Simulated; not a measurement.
Theory: DFT PBE, scalar-relativistic, plane waves, PAW. All cells share a 420 eV cutoff and Γ-centred k meshes spaced at most about 0.3 Å⁻¹ (about 0.25 or finer for metals, 2π included). No spin polarisation.

All energies are static (0 K, no zero-point motion).

Compare these two cells of SbS3, each relaxed at this level.

A.

```xyz
4
Lattice="5.5209 0.0000 0.0000 -2.7604 4.7812 0.0000 0.0000 0.0000 3.2580" Properties=species:S:1:pos:R:3 pbc="T T T"
Sb    0.0000    0.0000    1.6290
S     2.7604    0.0000    1.6290
S    -1.3802    2.3906    1.6290
S     1.3802    2.3906    1.6290
```

B.

```xyz
4
Lattice="-1.8485 1.8485 6.1576 1.8485 -1.8485 6.1576 1.8485 1.8485 -6.1576" Properties=species:S:1:pos:R:3 pbc="T T T"
Sb    0.0000    0.0000    0.0000
S     0.0000    0.0000    6.1576
S     1.8485    0.0000    3.0788
S     0.0000    1.8485    3.0788
```

Task: Which is lower in energy, and by how much?

Result: B is lower, by 201 meV/atom. A has space group P6/mmm (No. 191), 21.5 Å³/atom and no gap on its mesh; B has space group I4/mmm (No. 139), 21.0 Å³/atom and no gap. Counting S atoms around Sb (those within 1.25 times the shortest such distance or 1.15 times the sum of covalent radii, 1.27 where that leaves under three), A has Sb 6 and B has Sb 4. Even the lower one lies +0.43 eV/atom against the reference forms of the elements (uncorrected), so neither is stable at this level. Both come from invented guesses. The lowest form computed isn't among them: it has space group Im-3m (No. 229), 20.9 Å³/atom and lies 151 meV/atom below the best shown.

Weakly bound directions are ill-defined at this level, which has no dispersion term (I4/mmm), and this can change margins and order among such cells. These runs have no spin–orbit coupling, which can matter for Sb. In P6/mmm, I4/mmm an odd number of electrons in the primitive cell allows no gap without spin; a larger cell or a magnetic state could open one. Cells relaxed within their symmetry can be saddle points. Some candidate types were left out of the draw beforehand, so a known form may be missing.
